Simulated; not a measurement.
# Cu started on a Si site in α-quartz SiO2, 72 atoms, charge −2

All numbers come from an electronic-structure code (PAW, plane waves, no spin–orbit coupling) at the single k point (¼, ¼, ¼) without its symmetry partners. The atoms were relaxed with PBEsol in a fixed cell; other functionals are single points on those atoms unless said otherwise. The valence top and gap of the host come from its small cell on a dense mesh, with the band extrema sought between the mesh points, lined up by the mean potential, PBEsol gap 5.72 eV, HSE06 gap 7.67 eV. The charge correction uses an assumed dielectric constant of 4.5.

Cell: a = 9.902 Å, b = 9.902 Å, c = 10.886 Å, α = 90.00°, β = 90.00°, γ = 120.00°.

Nearest atoms after relaxation, from the placed atom (for vacancies from the middle of the vacant sites): O at 1.87 Å, O at 1.87 Å, O at 1.93 Å, O at 1.94 Å, Si at 3.10 Å, Si at 3.10 Å, Si at 3.12 Å, Si at 3.12 Å.

Chemical potentials μ are those of reference phases of the elements at zero temperature by the same functional (the usual solids, diamond for C, grey Sn, and the molecules H2, N2, O2, F2, Cl2, Br2 and S8).

| functional | E(defect) − E(host) − Σ nμ + q·E_VBM (eV) | monopole (eV) | alignment (eV) | formation energy at E_F = VBM (eV) | moment (μB) | wall time, shared host |
| --- | --- | --- | --- | --- | --- | --- |
| PBEsol | 14.17 | 1.86 | -0.26 | 15.77 | 1.0 | 11 s on NVIDIA GB200 (relaxation) |
| HSE06 | 16.25 | 1.86 | -0.25 | 17.86 | 1.0 | 25 s on NVIDIA GB200 |

HSE06 one-electron levels near the gap (the ten most localised at most), from the host's valence top, not corrected for the charge's images:

```csv
level (eV),spin,filling,atoms sharing it,element of the atom with most weight
0.69,up,1.00,4.5,O
0.87,down,1.00,4.5,O
1.09,up,1.00,4.2,O
1.20,down,1.00,4.2,O
1.69,up,1.00,4.3,Cu
1.94,down,1.00,3.8,Cu
2.00,up,1.00,4.2,Cu
2.03,down,1.00,3.4,Cu
2.38,down,1.00,3.3,Cu
6.59,down,0.00,1.7,Cu
```

PBEsol tends to spread a hole over several anions where a hybrid would trap it on one, and single points on PBEsol atoms lack that distortion.

All elements are taken at their own reference at once; growth conditions shift these energies, within the limits that competing phases set.

One k point and a cell of this size can leave errors of several tenths of an eV in such numbers.
